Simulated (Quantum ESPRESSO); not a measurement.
IrRu:

```
Ru Ir
1.0
     2.75769    0.00000    0.00000
     0.00000    2.75769    0.00000
     0.00000    0.00000    3.89974
Ru Ir
1 1
Direct
  0.00000 0.00000 0.00000
  0.50000 0.50000 0.50000
```

The cell was built by a generator and needn't be a form met in nature.

* Program: Quantum ESPRESSO 7.5
* Task: Wannier functions
* Functional: PBEsol
* Potentials or basis: GBRV 1.5 PBEsol
* Cutoff: 612 eV
* Density cutoff: 4898 eV
* k mesh: 8 × 8 × 6
* Occupations: fermi-dirac, width 0.05 eV
* Spin: no spin polarisation
* Mixing beta: 0.5
* Most SCF iterations: 120
* SCF threshold: 4e-10 Ry
* k mesh for the Wannier functions: 6 × 6 × 4

Start: SCDM with an erfc weight, μ = 2.0 eV over the reference level, σ = 1.0 eV, one function for each orbital of the shells Ru spd, Ir spd; the lowest 7 bands are left out. The reference level is the Fermi level, or the middle of the gap.

With SCDM with an erfc weight, how many functions result, how localised are they, and how well do they interpolate the bands?

18 functions with spreads from 0.13 to 5.45 Å², 49.6 Å² in all; they miss the direct bands by 84 meV (root mean square).

Wannier functions:
```csv
function,nearest atom,distance (Å),spread (Å²),on-site energy from the reference level (eV)
1,2 Ir,0.11,2.01,0.60
2,1 Ru,0.03,0.94,-0.49
3,1 Ru,0.17,3.39,2.89
4,2 Ir,0.05,1.19,-0.75
5,2 Ir,0.14,1.77,0.38
6,1 Ru,0.19,2.53,2.08
7,1 Ru,0.18,1.96,1.06
8,2 Ir,0.05,1.54,0.19
9,1 Ru,0.05,1.66,0.97
10,2 Ir,0.08,1.66,0.48
11,1 Ru,0.91,3.70,4.57
12,1 Ru,0.70,5.45,6.35
13,2 Ir,0.00,0.13,10.98
14,2 Ir,0.14,2.10,1.49
15,1 Ru,0.24,5.17,5.78
16,1 Ru,0.50,5.20,6.17
17,2 Ir,1.52,4.66,7.17
18,2 Ir,1.51,4.50,7.19
```

Parts of the spread (Å²): invariant 24.65, diagonal 1.461, off-diagonal 23.45, total 49.57. Against the direct bands the interpolation misses by 84 meV (root mean square) and 473 meV at most, for states up to 1 eV over the reference level.

Caveat: spin-orbit coupling is left out, which moves the levels of the heavy elements.

The Quantum ESPRESSO run behind this (2 atoms in its input) needed 92 s of wall time on one thread of AMD EPYC 9R45 (Zen 5). The host was shared with other jobs.
